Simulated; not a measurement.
ZnBr2 (2H monolayer) was relaxed with 5 functionals in a PAW code, cell and atoms free, the symmetry of the start kept (meshes: PBE 12×12×1, r2SCAN 12×12×1, PBEsol 12×12×1, LDA 12×12×1, HSE06 6×6×1). The calculation is spin-unpolarised, and the structure need not be a phase that has been made.

The LDA result:
```xyz
3
Lattice="3.5616 0.0000 0.0000 -1.7808 3.0845 0.0000 0.0000 0.0000 29.9089" Properties=species:S:1:pos:R:3 pbc="T T F"
Zn    0.0000    2.0563    9.0000
Br    1.7808    1.0282   10.6092
Br    1.7808    1.0282    7.3908
```
The sheet repeats along a and b alone.

In-plane lattice: a = 3.562 Å, b = 3.562 Å, γ = 120.0°; thickness between the outer nuclei 3.22 Å. Zn has 6 Br at 2.61 Å; Br has 3 Zn at 2.61 Å.

Problem. What lattice does r2SCAN give?

Solution. a = 3.652 Å; the area differs by +5.1 % from LDA's. Around Zn lie 6 Br at 2.67 Å; around Br lie 3 Zn at 2.67 Å.

Problem. What lattice does PBE give?

Solution. a = 3.693 Å; the area differs by +7.5 % from LDA's. Zn has 6 Br at 2.69 Å; Br has 3 Zn at 2.69 Å.

Problem. Held at the r2SCAN cell, what mean stress do LDA and PBE find, and does its sign point to their own minimum?

Solution. Yes. LDA -2.11 N/m, and its relaxed area is -4.9 % from r2SCAN's; PBE +0.92 N/m, and its relaxed area is +2.3 % from r2SCAN's. Compression counts positive, so a positive stress asks for a larger cell.

Wall time of the runs with 3 atoms in the input: LDA single point, 7.3 s; PBE band structure, 10 s; LDA relaxation, 22 s; PBEsol relaxation, 22 s; PBE relaxation, 50 s; r2SCAN relaxation, 58 s; HSE06 relaxation, 7.2 min. They ran on 4 threads of Arm Neoverse N1. The times give a sense of scale, and aren't a controlled comparison. The hosts were shared, and the program was a development build.
